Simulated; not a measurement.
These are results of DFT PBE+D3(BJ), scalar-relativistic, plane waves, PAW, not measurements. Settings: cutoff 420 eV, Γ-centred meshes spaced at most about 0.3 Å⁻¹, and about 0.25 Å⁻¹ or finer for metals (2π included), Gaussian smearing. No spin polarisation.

Each guess is relaxed in cell and atoms at zero pressure, on a coarse mesh first where it starts far from rest and then on a converged one. The steps can't lower the symmetry of the start, but it can rise. Energies are static (0 K, no zero-point motion).

Two unrelaxed guesses for HClF₂:

Guess 1.

```xyz
4
Lattice="3.2084 0.0000 0.0000 0.0000 3.2991 0.0000 0.0000 0.0000 5.7519" Properties=species:S:1:pos:R:3 pbc="T T T"
H     0.0000    0.0000    0.0000
Cl    1.6042    1.6496    2.8760
F     0.0000    1.6496    4.2592
F     0.0000    1.6496    1.4927
```

Guess 2.

```xyz
4
Lattice="2.8557 0.0000 0.0000 -1.4279 2.4731 0.0000 0.0000 0.0000 7.7618" Properties=species:S:1:pos:R:3 pbc="T T T"
H     0.0000    0.0000    3.8809
Cl    1.4279    0.8244    0.0000
F     1.4279    0.8244    2.4062
F     1.4279    0.8244    5.3557
```

Question: Do they relax into the same structure? If not, which is lower?

Answer: No. Guess 1 ends lower, by 214 meV/atom. Guess 1: Pmmm at 15.2 Å³/atom → Pmmm at 13.5 Å³/atom; Guess 2: P-6m2 at 13.7 Å³/atom → P-6m2 at 11.6 Å³/atom. Counting F atoms around Cl and H (those within 1.25 times the shortest such distance or 1.15 times the sum of covalent radii; a plus sign parts nearer from farther groups; the shortest distance is added where it is long for a bond), the end of guess 1 has H 4 from 1.5 Å, Cl 4+8 from 3.0 Å and the end of guess 2 has H 6 from 2.0 Å, Cl 2 from 1.9 Å. The end of guess 1 holds Cl–Cl chains (shortest 2.16 Å); in the end of guess 2 the shortest Cl–Cl distance is 2.99 Å. End of guess 1. Conventional cell: a = 2.156 Å, b = 3.592 Å, c = 6.971 Å. Around H lie 4 F at 1.54 Å (long contacts); Cl has 2 Cl at 2.16 Å; around F lie 2 H at 1.54 Å (long contacts). End of guess 2. Conventional cell: a = 2.985 Å, c = 5.992 Å. Around H lie 6 F at 2.05 Å (long contacts); Cl has 2 F at 1.89 Å; F has 1 Cl at 1.89 Å, 3 H at 2.05 Å and 1 F at 2.22 Å.

Ends held by symmetry can be saddle points. Neither end is the lowest form computed: that has space group P6/mmm (No. 191) and lies 0.51 eV/atom below the better end. With hydrogen, zero-point motion can shift such differences by 10 meV/atom or more. A magnetic state wasn't ruled out in cells without spin, among them Pmmm, P-6m2.

Some candidate types were left out of the draw beforehand, so a known form may be missing.
